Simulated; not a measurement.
## AgCl across functionals

```
Ag Cl
1.0
     0.00000    2.80520    2.80520
     2.80520    0.00000    2.80520
     2.80520    2.80520    0.00000
Ag Cl
1 1
Direct
  0.00000 0.00000 0.00000
  0.50000 0.50000 0.50000
```

Atoms are numbered in the order listed.

The structure comes from a relaxation in the same program, started in the rocksalt type, and has space group Fm-3m. Whether it is a known phase or the ground state wasn't checked.

One fixed cell is solved with several functionals by full-potential LAPW, scalar-relativistically. A positive pressure means that the functional wants a larger cell.

Numerical set-up: a Γ-centred 12×12×12 k mesh, Fermi–Dirac smearing of 0.08 eV, basis error target 0.5 meV/atom, no spin polarisation.

```
setting  P (GPa)  gap over the k mesh and a high-symmetry path (eV)  lowest level at Γ above −25 eV, from the valence-band top or, without a gap, the Fermi level (eV)
    PBE     0.02                                               0.92                                                                                             -14.92
    LDA        ?                                               0.62                                                                                             -14.85
 PBEsol        ?                                               0.75                                                                                             -14.91
 r²SCAN    -1.61                                               1.48                                                                                             -15.54
```

Q: What belongs in the row "PBEsol", column "P (GPa)"?

A: -3.95.

Q: Fill in "P (GPa)" for the row "LDA".

A: -6.75.

Timing: 4 timed runs behind this (inputs of 2 atoms) needed 14 to 19 s of wall time each, on one thread of Arm Neoverse V1 (where recorded). Launch command of the longest: `dft run input.yaml --threads 1 --pin off --max-ram 2048MiB --backend cpu --events-out ev --progress --plain --runs-dir out`. Some hosts were shared, so the times are rough. The program was a development build.
